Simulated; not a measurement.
## V started on a Li site in rocksalt LiCl, 64 atoms, charge +1

Theory: DFT, PBEsol, PAW, plane waves.

Command:

```sh
dft run in.yaml --threads 8 --pin off --max-ram 118750MiB --runs-dir r --events-out ev --progress --plain --backend cuda --devices 0, --max-vram 170GiB
```

The input less its lattice and atoms (starting moments on atoms near the defect: 1 μB in all):

```yaml
crystal:
  symmetry: { detect: false }
kpoints:
  mp_grid: { grid: [1, 1, 1], shift: [0.25, 0.25, 0.25] }
hamiltonian:
  xc: pbesol
total_charge: 1
magnetization:
  spin_polarized: true
  initial_magnetization: 1
  spin_locking: { lock_magnetization: hard }
scf:
  occupations: { method: fermi_dirac, width: 0.01 }
relax:
  f_tol: 0.03
  max_steps: 80
  escape_saddle: false
  adjacent_minimum: "off"
output:
  forces: true
  eigenvalues: true
  populations: true
  charged_corrections: { epsilon: 11 }
```

Start:

```xyz
64
Lattice="10.1327 0.0000 0.0000 0.0000 10.1327 0.0000 0.0000 0.0000 10.1327" Properties=species:S:1:pos:R:3 pbc="T T T"
Cl    2.5522   10.1192   10.1285
Cl    2.5558   10.1275    5.0742
Cl    2.5557    5.1030    0.0302
Cl    2.5080    5.0645    5.0523
Cl    7.5815   10.1159    0.0139
Cl    7.5885    0.0119    5.0821
Cl    7.6110    5.0463   10.1199
Cl    7.6087    5.1018    5.0923
Cl   10.1308    2.5265   10.0893
Cl   10.1108    2.5619    5.0402
Cl    0.0276    7.6123   10.1323
Cl   10.1249    7.5971    5.0671
Cl    5.0892    2.5493   10.1112
Cl    5.0816    2.5123    5.0722
Cl    5.0689    7.6259    0.0059
Cl    5.0805    7.5925    5.0434
Cl   10.0832   10.1191    2.5489
Cl   10.1301    0.0124    7.6322
Cl   10.1104    5.0614    2.5074
Cl   10.1230    5.0457    7.6115
Cl    5.0756    0.0068    2.5309
Cl    5.0485   10.1217    7.6258
Cl    5.0634    5.0493    2.5568
Cl    5.0494    5.0728    7.5631
Cl    2.5571    2.5286    2.5113
Cl    2.5087    2.5261    7.6093
Cl    2.5356    7.5812    2.5449
Cl    2.5392    7.6137    7.6188
Cl    7.6021    2.5376    2.5252
Cl    7.6091    2.5580    7.6044
Cl    7.6021    7.6069    2.5142
Cl    7.6374    7.6125    7.6098
Li    0.0164    0.0040   10.0969
Li    0.0256    0.0275    5.0570
Li   10.1119    5.0300    0.0253
Li   10.1160    5.0422    5.0471
Li    5.0925    0.0265   10.1235
Li    5.1024   10.1144    5.0811
Li    5.0553    5.0969   10.1027
Li    2.5257    2.5184    0.0073
Li    2.5244    2.5312    5.0589
Li    2.4856    7.5725   10.1217
Li    2.5079    7.5910    5.0834
Li    7.5875    2.5531   10.1190
Li    7.5997    2.4885    5.1106
Li    7.6076    7.6233   10.1158
Li    7.6159    7.6074    5.0637
Li    2.5530   10.1124    2.5465
Li    2.5555    0.0388    7.6073
Li    2.4814    5.0438    2.5167
Li    2.5330    5.0560    7.5793
Li    7.5568    0.0147    2.5381
Li    7.6311   10.1189    7.5540
Li    7.5837    5.0380    2.5174
Li    7.6028    5.0342    7.6135
Li    0.0121    2.5102    2.4948
Li    0.0173    2.5248    7.6175
Li   10.1255    7.6378    2.5152
Li   10.1220    7.6550    7.6145
Li    5.0841    2.5516    2.5363
Li    5.0756    2.5186    7.5791
Li    5.0444    7.6223    2.5513
Li    5.0503    7.6235    7.6167
V     5.0641    5.0344    5.0479
```

Steps:

```json
{"step": "start", "energy less the first (eV)": "0.000", "largest force component (eV/Å)": "0.783"}
{"step": "1", "energy less the first (eV)": "-0.382", "largest force component (eV/Å)": "0.089"}
{"step": "2", "energy less the first (eV)": "-0.391", "largest force component (eV/Å)": "0.332"}
{"step": "3", "energy less the first (eV)": "-0.421", "largest force component (eV/Å)": "0.009"}
```

A structure on the way, about -0.38 eV from the start:

```xyz
64
Lattice="10.1327 0.0000 0.0000 0.0000 10.1327 0.0000 0.0000 0.0000 10.1327" Properties=species:S:1:pos:R:3 pbc="T T T"
Cl    2.5396   10.1317    0.0047
Cl    2.5502    0.0086    5.0622
Cl    2.5610    5.0717   10.1324
Cl    2.6222    5.0645    5.0585
Cl    7.5857    0.0171   10.1212
Cl    7.5618   10.1236    5.0787
Cl    7.5663    5.0776   10.1223
Cl    7.5199    5.0707    5.0755
Cl   10.1305    2.5390    0.0219
Cl    0.0035    2.5456    5.0816
Cl    0.0049    7.6058   10.1298
Cl   10.1301    7.5668    5.0666
Cl    5.0649    2.5471   10.1261
Cl    5.0803    2.6265    5.0852
Cl    5.0665    7.5507    0.0040
Cl    5.0715    7.5250    5.0556
Cl    0.0096    0.0105    2.5329
Cl    0.0009    0.0102    7.5827
Cl    0.0055    5.0684    2.5372
Cl    0.0195    5.0647    7.5841
Cl    5.0882    0.0110    2.5506
Cl    5.0678    0.0057    7.5704
Cl    5.0905    5.0544    2.6405
Cl    5.0613    5.0769    7.5092
Cl    2.5388    2.5596    2.5469
Cl    2.5532    2.5453    7.5866
Cl    2.5521    7.5964    2.5486
Cl    2.5350    7.5769    7.5629
Cl    7.5640    2.5539    2.5499
Cl    7.5876    2.5463    7.5759
Cl    7.5805    7.5727    2.5538
Cl    7.5768    7.5829    7.5974
Li    0.0071    0.0041   10.0853
Li    0.0145   10.1326    5.0337
Li   10.1008    5.0513    0.0165
Li   10.1247    5.0348    5.0606
Li    5.0851   10.1234   10.1111
Li    5.0762   10.1297    5.0636
Li    5.0459    5.0638   10.1168
Li    2.5185    2.5100    0.0131
Li    2.4963    2.5015    5.0663
Li    2.4845    7.5762   10.1025
Li    2.4776    7.6321    5.0594
Li    7.5809    2.5598   10.1234
Li    7.6439    2.4580    5.0920
Li    7.5974    7.6482    0.0001
Li    7.6423    7.6091    5.0696
Li    2.5617   10.1312    2.5300
Li    2.5554    0.0215    7.6105
Li    2.4822    5.0715    2.4789
Li    2.5063    5.0588    7.6157
Li    7.5990    0.0023    2.5106
Li    7.6302   10.1039    7.5727
Li    7.6382    5.0475    2.4865
Li    7.6554    5.0345    7.6334
Li   10.1186    2.5207    2.5384
Li    0.0254    2.5369    7.6556
Li   10.1226    7.6466    2.5129
Li   10.0988    7.6375    7.6110
Li    5.0626    2.5181    2.5041
Li    5.0811    2.4968    7.6332
Li    5.0533    7.6514    2.5139
Li    5.0346    7.6566    7.6512
V     5.0759    5.0729    5.0685
```

End:

```xyz
64
Lattice="10.1327 0.0000 0.0000 0.0000 10.1327 0.0000 0.0000 0.0000 10.1327" Properties=species:S:1:pos:R:3 pbc="T T T"
Cl    2.5428    0.0013   10.1320
Cl    2.5587    0.0014    5.0640
Cl    2.5587    5.0676   10.1312
Cl    2.6271    5.0674    5.0658
Cl    7.5878    0.0005   10.1298
Cl    7.5735   10.1324    5.0654
Cl    7.5729    5.0668   10.1309
Cl    7.5060    5.0655    5.0626
Cl    0.0001    2.5438   10.1313
Cl   10.1327    2.5595    5.0647
Cl   10.1319    7.5900   10.1317
Cl   10.1316    7.5739    5.0654
Cl    5.0664    2.5597   10.1313
Cl    5.0669    2.6255    5.0649
Cl    5.0658    7.5739   10.1315
Cl    5.0651    7.5077    5.0639
Cl    0.0009    0.0011    2.5413
Cl   10.1317    0.0014    7.5875
Cl    0.0001    5.0669    2.5564
Cl   10.1327    5.0676    7.5725
Cl    5.0660    0.0004    2.5563
Cl    5.0668    0.0014    7.5718
Cl    5.0680    5.0676    2.6240
Cl    5.0643    5.0666    7.5035
Cl    2.5446    2.5435    2.5422
Cl    2.5426    2.5452    7.5878
Cl    2.5426    7.5901    2.5426
Cl    2.5418    7.5906    7.5881
Cl    7.5894    2.5434    2.5414
Cl    7.5885    2.5438    7.5870
Cl    7.5883    7.5881    2.5413
Cl    7.5875    7.5898    7.5870
Li   10.1320    0.0015   10.1294
Li   10.1321    0.0007    5.0635
Li   10.1312    5.0670   10.1312
Li    0.0035    5.0661    5.0644
Li    5.0655    0.0001   10.1304
Li    5.0666   10.1288    5.0637
Li    5.0657    5.0660   10.1246
Li    2.5198    2.5213   10.1322
Li    2.4832    2.4832    5.0652
Li    2.5186    7.6132   10.1317
Li    2.4801    7.6523    5.0654
Li    7.6112    2.5219   10.1305
Li    7.6500    2.4810    5.0644
Li    7.6108    7.6135   10.1319
Li    7.6478    7.6485    5.0658
Li    2.5212    0.0012    2.5185
Li    2.5200    0.0025    7.6111
Li    2.4843    5.0673    2.4817
Li    2.4818    5.0680    7.6492
Li    7.6132   10.1325    2.5174
Li    7.6123    0.0005    7.6102
Li    7.6500    5.0658    2.4805
Li    7.6489    5.0667    7.6467
Li   10.1325    2.5209    2.5195
Li    0.0002    2.5220    7.6123
Li   10.1319    7.6136    2.5188
Li   10.1305    7.6142    7.6116
Li    5.0662    2.4824    2.4810
Li    5.0667    2.4844    7.6479
Li    5.0657    7.6498    2.4821
Li    5.0643    7.6530    7.6508
V     5.0667    5.0663    5.0629
```

The run converged.

Time: 6.6 s of wall time on one NVIDIA GB200 with 8 processor threads, on a host shared with other runs; peak host memory 1.9 GiB.

**Question.** How much energy did the relaxation gain, and which atom moved most?

**Answer.** 0.42 eV in 3 steps, from a start with small random displacements; atom 4 (Cl) moved 0.12 Å, the median atom 0.05 Å (drift of the whole cell removed).

The moment started at 1 μB and ended at 1.0 μB; no other spin state is shown. The one k point has no symmetry partners, which can distort the end along one axis.
